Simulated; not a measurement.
**perovskite-structured LaCoO₃**

The computed numbers are results of PBE+U (U_eff = 3.3 eV on Co 3d), scalar-relativistic (collinear spin) in a plane-wave PAW code at 420 eV, Γ-centred 6×6×6 mesh, 0.05 eV Gaussian smearing; PAW files: the program's generated set soft_2.

```
La Co O
1.0
     3.87769    0.00000    0.00000
     0.00000    3.87769    0.00000
     0.00000    0.00000    3.87769
La Co O
1 1 3
Direct
  0.00000 0.00000 0.00000
  0.50000 0.50000 0.50000
  0.00000 0.50000 0.50000
  0.50000 0.50000 0.00000
  0.50000 0.00000 0.50000
```

The start was a prototype's sites filled with these elements; the Crystallography Open Database holds the compound in this structure. The ideal cubic cell shuts out tilts of the octahedra, which such structures often take.

Magnetic state: ferromagnetic, site spin moments Co 1.93 μB.

Cell and atoms are those of this level's equilibrium.

The electronic state has lower symmetry than the lattice and leaves a non-hydrostatic stress of up to 0.3 GPa in this cell.

Path: Γ–X–M–Γ–R–X | R–M, with Γ = (0.000, 0.000, 0.000), X = (0.000, 0.500, 0.000), M = (0.500, 0.500, 0.000), R = (0.500, 0.500, 0.500) in reciprocal vectors of the calculation's cell.

Bands as a text map, energy in eV from the Fermi level (dashes), each leg drawn with the same width, + spin up, o spin down, # both:
```
  4.86 |     #       oo  ##     #  #o#      oo##ooooo
  4.57 |    #       o  o  o        o#oo     ##o      
  4.29 |   o#      o    o +    #  o   oo             
  4.00 | o##               #  o         o      o     
  3.71 |#############################################
  3.43 |#############################################
  3.14 |  o##+++############   #+o     ####+    +####
  2.86 |o##  ooo          o #o# o       o  o         
  2.57 |+  oo                +                    o  
  2.29 |  o       ooo##ooo o   o  oo##o  o  ######+##
  2.00 | o      oo o#oo#o ooo o  o + ++oo o   +   ooo
  1.71 |ooooooooooo     +o  oo  o +   ++ ooo         
  1.43 |    o      +      o                    +     
  1.14 |  oo      +      + o   o        +            
  0.86 |oo                  ooo  +     + +      +    
  0.57 |         +                                   
  0.29 |        +         +     +         +          
  0.00 |------++--------------------o---+--+oo---+---
 -0.29 |    ++             +   +  oo oooo     ooo    
 -0.57 |   + ooooooooooo               o #oo    ooooo
 -0.86 |+++oo++++ ooo##ooo  +++  o ###++#+++#########
 -1.14 |####+++++#++#  +# ####o o ## ##  o +  ##++   
 -1.43 |  o ooo o++#+++++##+  #o ## + ##++# ++ +#++++
 -1.71 |  oo#####+#+     ++o   o#o + + ## o#  +++#   
 -2.00 |+####   oo   ########+## ++   ++###     ++###
 -2.29 |###       o###+#+++###+o++      +o        +++
 -2.57 |##+##+++ o##    #oo +#++         +o+         
 -2.86 |  o##o  ###o    o+++o o          o#          
        Γ      X      M      Γ      R      XR       M
```

Problem. By these bands, is it a metal or an insulator, and if it has a gap, where are the band edges on this path?

Solution. A metal: bands cross the Fermi level.

It ran for 19 s on 4 threads of Intel(R) Xeon(R) 6975P-C (Granite Rapids) (shared host), peak memory 1.5 GiB.

With a Hubbard U or exact exchange the result depends on the state in which the open shell ends, and a lower one can't be excluded. Scalar-relativistic only: spin–orbit splittings of the heavy atoms' levels are missing. The order of the orbitals lowers the symmetry, along an axis that is one of several equivalent ones. Site moments are of spin, integrated over atomic spheres. Only parallel moments were tried, so the real magnetic order may be another. The relaxed cell is 5 % larger in volume than the cell of this structure in the Crystallography Open Database (11.15 Å³/atom, 1954).
